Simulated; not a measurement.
# TiAs (Cmmm): reference runs

How does TiAs come out in PBE? The cell is run as given and disturbed.

All numbers are computed with an electronic-structure code; they aren't measurements. Logs are shortened: lines on timing, memory, paths and dates and some standing lists are left out, and cuts for length are marked.

## (1) The crystal as given

The structure is orthorhombic, space group Cmmm (No. 65). The conventional cell has a = 3.654 Å, b = 4.856 Å, c = 3.542 Å, α = 90.00°, β = 90.00°, γ = 90.00°. Around Ti (site symmetry mmm) lie 4 As at 2.54 Å. As (site symmetry mmm) has 4 Ti at 2.54 Å as nearest neighbours.

The cell was built by a generator and needn't be a form met in nature.

## (2) Single point, PBE

input.yaml

```yaml
crystal:
  lattice:
    - [1.82687, -2.42817, 0.0]
    - [1.82687, 2.42817, 0.0]
    - [0.0, 0.0, 3.54223]
  atoms:
    - { symbol: Ti, position: [0.0, 0.0, 0.0] }
    - { symbol: As, position: [0.5, 0.5, 0.5] }
hamiltonian:
  xc: pbe
  pseudopotentials: { kind: paw }
kpoints:
  mp_grid: { grid: [9, 9, 8] }
scf:
  occupations: { method: fermi_dirac, width: 0.05 }
output:
  forces: true
  stress: true
  eigenvalues: true
```

Potentials or basis: built-in PAW.

Command:

```console
> dft run input.yaml --threads 2 --pin off --max-ram 5632MiB --backend cpu --events-out ev --progress --plain --runs-dir out
```

The log of the run:

```text
Warning: RAYON_NUM_THREADS=2 ignored (pool sized by the plan → 2); use --threads N
Engine: dft, aarch64-unknown-linux-gnu
Pseudopotentials: kind: paw
Pseudopotential: Ti, paw, valence charge 12, recommended cutoff 420 eV (normal), Ti.paw
Pseudopotential: As, paw, valence charge 15, recommended cutoff 420 eV (normal), As.paw
Functional definition: PBE
  parameter kappa = 0.804
  parameter beta = 0.06672455060314922
  exchange = pbe_x(kappa = kappa, mu = beta*pi^2/3)
  correlation = pbe_c(beta = beta)
Crystal: 2 atoms, lattice volume = 31.426 Å³
Basis set: ecut = 420 eV, 597 PW (Γ), exchange–correlation on 48×48×48 points (8 copies of the dense FFT grid, shifted against one another)
Bands: 18, of which v1, the nominal top of the filled ones, is band 14 counted from 1 (13 counted from 0)
Symmetry: 8 space group operations
Space group: Cmmm (ITA 65), of the structure as read, at distance tolerance 3.2e-5 Å
k-points: 125 of 648
Non-local potential: Ti, projectors of the file, l = 0: 3, l = 1: 2, l = 2: 3, l = 3: 1
Non-local potential: As, projectors of the file, l = 0: 2, l = 1: 2, l = 2: 3, l = 3: 1
PAW form: soft (Blöchl's): semilocal exchange-correlation on the pseudo side does not see the compensation charge
PAW one-centre angular grid: Ti, 590 points (default); XC on 64 Gauss nodes
PAW one-centre angular grid: As, 590 points (default); XC on 64 Gauss nodes
Initial density: superposition of atomic densities (neutral atoms: chi_scale 0, normalization atom), corrected by the library's trained network
Initial wavefunctions: pseudopotential atomic-orbital guess
Functional: x = pbe(κ = 0.804, μ = 0.2195149727645171), c = pbe(β = 0.06672455060314922)
SCF iter   1: F=—  HF=-7356.985131 eV  |F-HF|=—  |Δ(HF+E_count)|=         —  Δρ=6.64e-3  dr2=1.07e-2  ethr=1.77e-3  ⟨swp⟩=5.2  Hψ=9271  notcnv=0
preconditioner: auto → none  [metal: Δε(μ)=0.008 eV  Ē_g=7.094 eV  σ=0.050 eV  W_gap=0.04  n_scr=8 (ndim 8)  ℏωp=19.9 eV  f_vac=0.000  D(μ)=1.54/eV (n_scr^D=16)  sad-step TF]
SCF iter   2: F=—  HF=-7356.984722 eV  |F-HF|=—  |Δ(HF+E_count)|=   4.10e-4  Δρ=4.40e-3  dr2=6.17e-3  ethr=3.96e-5  ⟨swp⟩=1.1  Hψ=3261  notcnv=0
SCF iter   3: F=—  HF=-7356.984155 eV  |F-HF|=—  |Δ(HF+E_count)|=   5.66e-4  Δρ=4.38e-4  dr2=3.29e-5  ethr=2.28e-5  ⟨swp⟩=2.0  Hψ=2783  notcnv=0
SCF iter   4: F=—  HF=-7356.984198 eV  |F-HF|=—  |Δ(HF+E_count)|=   4.20e-5  Δρ=9.46e-5  dr2=1.56e-6  ethr=1.22e-7  ⟨swp⟩=2.0  Hψ=2867  notcnv=0
SCF iter   5: F=—  HF=-7356.984198 eV  |F-HF|=—  |Δ(HF+E_count)|=   2.65e-7  Δρ=2.36e-5  dr2=2.34e-7  ethr=5.78e-9  ⟨swp⟩=2.0  Hψ=3745  notcnv=0
SCF iter   6: F=-7356.984198 eV  HF=-7356.984198 eV  |F-HF|=3.69e-9  |Δ(HF+E_count)|=   6.35e-8  Δρ=5.15e-6  dr2=5.48e-9  ethr=3.70e-10  ⟨swp⟩=5.0  Hψ=9626  notcnv=0
SCF 1 converged in 6 iterations: F = -7356.984198 eV  dr2 = 5.48e-9
SCF converged after 6 iterations
Free energy (F): -7356.984198 eV
Harris-Foulkes:  -7356.984198 eV  (|F-HF|=3.69e-9)
Internal energy: -7356.971832 eV  (E = F + TS)
E sigma→0 (E₀):  -7356.978015 eV
Entropy (-TS):   -0.012366 eV (-6.183 meV/atom)
Fermi energy:    15.814107 eV
--- Per-component energies (eV) ---
  E_band       = -294.699159
  E_kinetic    = 380.173275
  E_local      = -2092.130093  (includes V_loc(G=0)·N_el)
  E_nonlocal   = -661.442242
  E_hartree    = 1111.656452
  E_xc         = -179.081019
  E_vxc        = -204.515070  (∫ρ·V_xc dr)
  E_paw        = -2883.653793  (= ΣΔE_a)
  E_vpaw       = 59.905124  (= ΣTr[D̂ρ^β])
  E_aug_tail   = 0.000134  (compensation charges beyond the density's cutoff)
  E_ewald      = -3032.494545
  E_smearing   = -0.012366  (= −TS)
  E_closure    = -0.000000  (closes the sum)
  Σ components = -7356.984198   (vs F -7356.984198, Δ=0.00e0)
--- Forces (eV/Å), atoms counted from 1 ---
  atom   1  Ti     0.00000000     0.00000000     0.00000000
  atom   2  As    -0.00000000     0.00000000     0.00000000
  max |Σ_I F_I| component: 7.89e-31 eV/Å
--- Stress (GPa, compression-positive) ---
        6.522645       0.000000       0.000000
        0.000000       6.969562       0.000000
        0.000000       0.000000       6.280661
  P = ⅓ Tr σ = 6.5910 GPa (65.910 kbar)
--- Band table (eV; the first three rows and the last of 125) ---
  k-point 0: bands = ["-41.3650", "-20.3139", "-20.2962", "-20.2636", "-20.2086", "-20.1906", "-17.7534", "-17.5839", "-17.3895", "1.6163", "13.5776", "13.8479", "14.7316", "16.6147", "16.9496", "17.0304", "17.5753", "18.2606"]
  k-point 1: bands = ["-41.3643", "-20.3142", "-20.2961", "-20.2638", "-20.2118", "-20.1901", "-17.7644", "-17.5787", "-17.3890", "1.7685", "12.0696", "14.7823", "14.9472", "15.5601", "16.9800", "17.3558", "18.3383", "18.5380"]
  k-point 2: bands = ["-41.3627", "-20.3151", "-20.2960", "-20.2643", "-20.2193", "-20.1889", "-17.7909", "-17.5663", "-17.3876", "2.1802", "10.3693", "14.6355", "14.9103", "15.8095", "17.0305", "17.0727", "19.0389", "19.9834"]
  k-point 124: bands = ["-41.3123", "-20.3263", "-20.2817", "-20.2551", "-20.2404", "-20.1826", "-17.7438", "-17.6802", "-17.6601", "6.2954", "9.9968", "10.6443", "11.3677", "16.7476", "17.5456", "18.2853", "18.6355", "19.9956"]
```

Wall time 1.6 s (2 threads of Arm Neoverse V2, shared host); peak memory 0.36 GiB.

Results:

- Free energy: -7356.9842 eV
- Pressure: 6.6 GPa
- Band gap on the k mesh: none (metal or under the smearing width)

Stress tensor (GPa, compression positive):
```
6.52 0.00 0.00
0.00 6.97 0.00
0.00 0.00 6.28
```

Levels at points of the mesh, in eV from the Fermi level:
```
            k point  band 11  band 12  band 13  band 14  band 15  band 16  band 17  band 18
 (0.00, 0.00, 0.00)    -2.24    -1.97    -1.08     0.80     1.14     1.22     1.76     2.45
(0.00, 0.00, -0.50)    -7.34    -1.95    -0.71     0.77     0.89     1.56     3.92     6.53
```

## (3) Single point, PBE (atoms moved at random, drawn with an rms of 0.05 Å)

Edit input.yaml of step 2 so:

```diff
@@ -6,4 +6,4 @@
   atoms:
-    - { symbol: Ti, position: [0.0, 0.0, 0.0] }
-    - { symbol: As, position: [0.5, 0.5, 0.5] }
+    - { symbol: Ti, position: [0.00534, 0.000927, 0.017678] }
+    - { symbol: As, position: [0.48662, 0.495865, 0.493775] }
 hamiltonian:
```

Potentials or basis: built-in PAW.

Command:

```console
> dft run input.yaml --threads 2 --pin off --max-ram 5632MiB --backend cpu --events-out ev --progress --plain --runs-dir out
```

Run time: 6.7 s. Hardware: 2 threads of Arm Neoverse V2, shared host; peak memory 0.48 GiB.

The run converged. Its results:

```yaml
Free_energy: -7356.9391 eV
Pressure: 7.4 GPa
Largest_force: 0.970 eV/Å
Band_gap_on_the_k_mesh: none (metal or under the smearing width)
```

Forces in eV/Å, atoms in the order of the input:
```
Ti  -0.449 -0.052 -0.858
As   0.449  0.052  0.858
```

Stress tensor (GPa, compression positive):
```
 7.88  0.05  0.82
 0.05  7.26 -0.09
 0.82 -0.09  7.05
```

Levels at points of the mesh, in eV from the Fermi level:
| k point | band 10 | band 11 | band 12 | band 13 | band 14 | band 15 | band 16 | band 17 |
| --- | --- | --- | --- | --- | --- | --- | --- | --- |
| (0.00, 0.00, 0.00) | -14.19 | -2.47 | -1.72 | -1.10 | 0.60 | 1.13 | 1.48 | 1.75 |
| (0.00, 0.00, -0.50) | -12.87 | -7.33 | -1.94 | -0.72 | 0.78 | 0.90 | 1.55 | 3.90 |
